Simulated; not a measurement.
# k/tetragonal_perovskite: the band gap up the ladder of functionals

The task here is to estimate one member of a computed series from the others.

Code: an electronic-structure code. PAW datasets, plane waves. The calculation is spin-unpolarised, and the structure need not be a phase that has been made.

**The structure to begin with**

The cell was relaxed beforehand with r2SCAN.

The symmetry is Pmm2 (No. 25, orthorhombic); conventional cell a = 3.929 Å, b = 7.847 Å, c = 4.208 Å, 12.97 Å³ an atom. Around Pb lie 8 O at 2.49–2.82 Å; around Ti lie 5 O at 1.78–1.99 Å; around O lie 2 Ti at 1.98 Å and 1 Pb at 2.51 Å and 1 Ba at 2.76 Å; around O lie 2 Ti at 1.98 Å and 2 Pb at 2.49 Å; around O lie 1 Ti at 1.78 Å.

Coordinates:

```cif
data_structure
_symmetry_space_group_name_H-M 'Pmm2'
_symmetry_Int_Tables_number 25
_cell_length_a 3.9291
_cell_length_b 7.8466
_cell_length_c 4.2082
_cell_angle_alpha 90.000
_cell_angle_beta 90.000
_cell_angle_gamma 90.000
_cell_volume 129.74
loop_
_atom_site_label
_atom_site_type_symbol
_atom_site_symmetry_multiplicity
_atom_site_Wyckoff_symbol
_atom_site_fract_x
_atom_site_fract_y
_atom_site_fract_z
_atom_site_occupancy
Pb1 Pb 1 c 0.50000 0.00000 0.33674 1
Ti1 Ti 2 g 0.00000 0.75178 0.88856 1
O1 O 2 h 0.50000 0.75330 0.95560 1
O2 O 1 a 0.00000 0.00000 0.97288 1
O3 O 2 g 0.00000 0.75078 0.46598 1
Ba1 Ba 1 d 0.50000 0.50000 0.41128 1
O4 O 1 b 0.00000 0.50000 0.93881 1
```

The first run:

input.yaml reads:

```yaml
crystal:
  lattice:
    - [3.9290556975, 0.0, 0.0]
    - [0.0, 7.8465756593, 0.0]
    - [0.0, 0.0, 4.2081900355]
  atoms:
    - { symbol: Pb, position: [0.5, 0.0, 0.3367440682] }
    - { symbol: Ti, position: [0.0, 0.7517772772, 0.8885639274] }
    - { symbol: O, position: [0.5, 0.7532980995, 0.955604192] }
    - { symbol: O, position: [0.0, 0.0, 0.9728786716] }
    - { symbol: O, position: [0.0, 0.7507820454, 0.4659792563] }
    - { symbol: Ba, position: [0.5, 0.5, 0.4112832055] }
    - { symbol: Ti, position: [0.0, 0.2482227228, 0.8885639274] }
    - { symbol: O, position: [0.5, 0.2467019005, 0.955604192] }
    - { symbol: O, position: [0.0, 0.5, 0.9388053233] }
    - { symbol: O, position: [0.0, 0.2492179546, 0.4659792563] }
kpoints:
  mp_grid: { grid: [6, 4, 6] }
  band_path:
    path:
      - [[0.0, 0.0, 0.0], [0.5, 0.0, 0.0], [0.5, 0.5, 0.0], [0.0, 0.5, 0.0], [0.0, 0.0, 0.0], [0.0, 0.0, 0.5], [0.5, 0.0, 0.5], [0.5, 0.5, 0.5], [0.0, 0.5, 0.5], [0.0, 0.0, 0.5]]
      - [[0.5, 0.0, 0.0], [0.5, 0.0, 0.5]]
      - [[0.0, 0.5, 0.0], [0.0, 0.5, 0.5]]
      - [[0.5, 0.5, 0.0], [0.5, 0.5, 0.5]]
    npoints: 10
hamiltonian:
  xc: pbe
scf:
  occupations: { method: fermi_dirac, width: 0.02 }
  n_extra_bands: 6
output:
  forces: true
  stress: true
  eigenvalues: true
```

Run with:

```bash
dft run input.yaml --threads 2 --pin off --max-ram 18432MiB --backend cpu --events-out ev --progress --plain --runs-dir out
```

Among the steps run: PBE band path; r2SCAN; Single point with HSE06; Single point with PBE+SOC; PBE0.

One of the session's tables, all rows but one given; the rest of the session is left out.

| level | gap (eV) |
| --- | --- |
| PBE | 2.12 |
| r2SCAN | 2.45 |
| HSE06 | 3.38 |
| PBE+SOC | ? |
| PBE0 | 4.11 |

Q: Estimate the row for PBE+SOC from the others.

As computed: gap (eV): 2.11. In the column «gap (eV)» it is the lowest.

Meshes: PBE 6×4×6, r2SCAN 6×4×6, HSE06 4×2×4, PBE+SOC 6×4×6, PBE0 4×2×4

PBE reaches 63 % of the HSE06 value, and r2SCAN 72 %. PBE0 lies 0.73 eV above HSE06, which differs from it by screening the long-range exchange.

Limits of these values: Warnings in the runs' records: stress scf threshold loose, stress exchange threshold loose.

Time and hardware: 5 timed runs behind this (inputs of 10 atoms) took 13 to 49 s of wall time each (median 29 s), on 2 threads of AMD EPYC 7R13 (Zen 3), plus one NVIDIA H100 GPU for 3 of the runs. Among them: PBE band structure, 28 s on 2 threads; r2SCAN single point, 29 s on 2 threads; PBE0 single point, 46 s on one NVIDIA H100 GPU, with 2 threads; HSE06 single point, 49 s on one NVIDIA H100 GPU, with 2 threads. This isn't a like-for-like benchmark. The hosts were shared, and the program was a development build.
